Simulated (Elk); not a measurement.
# Band table of a virtual crystal with nuclear charges 45.39, 48.61

```
cell (Å)
  3.1146 0.0000 0.0000
  0.0000 3.1146 0.0000
  0.0000 0.0000 3.1146
atom  nuclear charge  fractional position
  1  45.39  0.0000 0.0000 0.0000
  2  48.61  0.5000 0.5000 0.5000
```

This is a prototype cell at a chosen volume, and whether it is the ground state is a separate question.

All numbers are PBEsol results (scalar-relativistic) from Elk 11.2.3 (with local patches), with a Γ-centred 11×11×11 k mesh, Fermi–Dirac smearing of 0.054 eV, R·Kmax = 7.5, lmax = 8, sphere radii Z=45.39 2.40, Z=48.61 2.40 bohr, no spin polarisation. Methods: all-electron APW+lo with Dirac cores.

This run: nuclear charges 45.39 and 48.61.

Fractional nuclear charges stand for the mean of neighbouring elements (virtual-crystal approximation).

Elk's basis wasn't converged run by run.

Path points, in fractions of the reciprocal vectors: Γ (0.000, 0.000, 0.000), X (0.000, 0.500, 0.000), M (0.500, 0.500, 0.000), R (0.500, 0.500, 0.500). The distance column jumps between branches of the path. Levels in eV from the Fermi level; bands 8 to 21, counted from the lowest band of the run. The gap is zero.

```
# k(1/Å) point b8 b9 b10 b11 b12 b13 b14 b15 b16 b17 b18 b19 b20 b21
0.000 Γ -12.78 -12.78 -11.97 -11.97 -11.97 -10.44 -3.65 -3.65 -1.48 -1.48 -1.48 5.56 5.56 5.56
0.202 - -12.76 -12.72 -11.99 -11.99 -11.96 -10.25 -3.67 -3.61 -1.66 -1.66 -1.50 4.54 5.98 5.98
0.403 - -12.72 -12.56 -12.03 -12.03 -11.94 -9.70 -3.72 -3.57 -2.09 -2.09 -1.55 2.62 7.10 7.10
0.605 - -12.67 -12.38 -12.09 -12.09 -11.92 -8.79 -3.82 -3.79 -2.53 -2.53 -1.63 0.95 8.69 8.69
0.807 - -12.62 -12.23 -12.14 -12.14 -11.90 -7.57 -4.72 -3.85 -2.84 -2.84 -1.68 0.10 10.59 10.59
1.009 X -12.60 -12.18 -12.16 -12.16 -11.89 -6.30 -5.96 -3.87 -2.95 -2.95 -1.70 -0.10 11.73 12.45
1.210 - -12.57 -12.22 -12.17 -12.14 -11.92 -6.06 -5.99 -3.76 -2.86 -2.85 -1.71 -0.10 9.81 10.92
1.412 - -12.51 -12.38 -12.20 -12.03 -12.00 -6.05 -5.40 -3.45 -2.61 -2.58 -1.78 -0.10 7.52 8.50
1.614 - -12.56 -12.48 -12.24 -12.16 -11.81 -6.05 -4.44 -3.02 -2.30 -2.28 -1.87 -0.20 5.62 6.38
1.816 - -12.69 -12.47 -12.28 -12.25 -11.63 -5.98 -3.52 -2.47 -2.07 -2.05 -1.93 -0.48 4.32 4.84
2.017 M -12.75 -12.47 -12.29 -12.29 -11.57 -5.94 -3.18 -1.99 -1.99 -1.96 -1.96 -0.83 3.84 4.25
2.255 - -12.67 -12.47 -12.27 -12.25 -11.66 -6.06 -3.60 -2.38 -2.37 -2.07 -1.94 -0.20 3.99 5.42
2.493 - -12.50 -12.49 -12.21 -12.14 -11.91 -6.84 -4.03 -2.87 -2.80 -2.30 -1.86 0.98 4.02 8.20
2.731 - -12.56 -12.29 -12.22 -12.12 -12.02 -8.20 -3.78 -3.24 -2.91 -2.36 -1.74 2.39 4.13 9.36
2.968 - -12.65 -12.51 -12.10 -12.04 -11.97 -9.41 -3.65 -3.47 -2.40 -2.13 -1.61 3.83 4.49 7.55
3.206 - -12.75 -12.72 -12.00 -11.99 -11.97 -10.18 -3.65 -3.61 -1.75 -1.72 -1.52 5.04 5.13 6.13
3.444 Γ -12.78 -12.78 -11.97 -11.97 -11.97 -10.44 -3.65 -3.65 -1.48 -1.48 -1.48 5.56 5.56 5.56
3.693 - -12.72 -12.72 -11.99 -11.99 -11.97 -10.16 -3.62 -3.62 -1.81 -1.60 -1.60 5.38 5.38 5.42
3.943 - -12.56 -12.56 -12.07 -12.07 -12.04 -9.32 -3.52 -3.52 -2.39 -1.97 -1.97 4.96 4.96 5.16
4.193 - -12.32 -12.32 -12.20 -12.18 -12.18 -8.08 -3.36 -3.36 -2.52 -2.40 -2.40 4.52 4.52 4.89
4.442 - -12.39 -12.30 -12.30 -12.06 -12.06 -6.81 -3.66 -3.66 -2.25 -2.25 -1.73 4.25 4.25 4.50
4.692 - -12.50 -12.40 -12.40 -11.81 -11.81 -5.84 -4.30 -4.30 -1.61 -1.61 0.05 3.74 4.26 4.26
4.941 - -12.51 -12.47 -12.47 -11.62 -11.62 -5.24 -4.82 -4.82 -1.01 -1.01 2.21 3.07 4.63 4.63
5.191 R -12.48 -12.48 -12.48 -11.53 -11.53 -5.02 -5.02 -5.02 -0.74 -0.74 2.06 5.08 5.08 5.08
5.429 - -12.51 -12.47 -12.46 -11.64 -11.58 -5.20 -4.85 -4.84 -1.08 -0.88 2.34 3.24 3.78 5.58
5.666 - -12.54 -12.42 -12.38 -11.89 -11.69 -5.57 -4.50 -4.38 -1.80 -1.32 1.36 1.41 4.23 6.85
5.904 - -12.51 -12.35 -12.25 -12.16 -11.84 -5.88 -4.47 -3.83 -2.59 -1.85 -0.23 0.42 6.00 7.55
6.142 - -12.40 -12.39 -12.26 -12.08 -12.00 -6.02 -5.18 -3.36 -3.26 -1.87 -1.59 0.03 8.12 8.61
6.380 - -12.55 -12.23 -12.19 -12.12 -11.94 -6.00 -5.98 -3.71 -3.05 -2.57 -1.74 -0.08 10.12 10.43
6.617 X -12.60 -12.18 -12.16 -12.16 -11.89 -6.30 -5.96 -3.87 -2.95 -2.95 -1.70 -0.10 11.73 12.45
8.044 R -12.48 -12.48 -12.48 -11.53 -11.53 -5.02 -5.02 -5.02 -0.74 -0.74 2.06 5.08 5.08 5.08
8.296 - -12.52 -12.46 -12.46 -11.69 -11.54 -5.20 -4.82 -4.82 -1.23 -0.76 2.46 3.44 3.44 4.67
8.548 - -12.62 -12.40 -12.40 -12.03 -11.56 -5.57 -4.23 -4.23 -2.16 -0.80 1.43 1.43 3.19 4.36
8.800 - -12.71 -12.34 -12.32 -12.32 -11.57 -5.85 -3.26 -3.26 -2.90 -0.82 -0.39 -0.39 3.68 4.27
9.052 M -12.75 -12.47 -12.29 -12.29 -11.57 -5.94 -3.18 -1.99 -1.99 -1.96 -1.96 -0.83 3.84 4.25
```

Time and hardware: the Elk run behind this (2 atoms in its input) took 41 s of wall time on one thread of Arm Neoverse N1. The command was `OMP_NUM_THREADS=1 elk`. The host was shared, so the time is rough.
